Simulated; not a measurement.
Cu Kα1 powder pattern (kinematic, no thermal factors).
```
2θ (°)  relative intensity
 14.09                   1
 24.59                 100
 28.39                   3
 28.51                   7
 29.34                   2
 40.67                  45
 40.76                  23
 46.31                   2
 48.03                  15
 48.19                  32
 50.42                   3
 58.74                   3
 59.02                   8
 64.78                  12
 64.91                   6
 66.58                   1
 66.76                   1
 66.83                   1
 73.96                   7
 74.14                  15
 79.19                   3
 79.42                   3
 79.54                   7
 88.07                   4
 88.30                   2
```

The pattern is computed from a structure relaxed with DFT PBE, scalar-relativistic, plane waves, PAW. No spin polarisation. Its elements are Mg, Te, Zn.

Give the structure.

MgZn3Te4.
Space group P-4m2 (No. 115). a = 4.423 Å, b = 4.423 Å, c = 12.564 Å, α = 90.00°, β = 90.00°, γ = 90.00°
```csv
atom,site,symmetry,x,y,z
Mg,1b,-4m2,0.5000,0.5000,0.0000
Zn,2e,2mm.,0.0000,0.0000,0.7424
Zn,1c,-4m2,0.5000,0.5000,0.5000
Te,2g,2mm.,0.5000,0.0000,0.3789
Te,2g,2mm.,0.0000,0.5000,0.1362
```

A pattern alone doesn't exclude other cells with like lines; this is the one computed.

The cell was found from a structure generator's guess, not taken from experiment.

Wall time of the runs with 8 atoms in the input, where recorded: PBE cell relaxation, 4.1 min; PBE single point, 9 min. They ran on one thread of Intel Xeon at 2.5 GHz (Skylake/Cascade Lake). Launch command: `dft run input.yaml --threads 1 --pin off --max-ram 2560MiB --backend cpu --events-out ev --progress --plain --runs-dir out`. The times give a sense of scale, and aren't a controlled comparison. The hosts were shared, and the program was a development build.
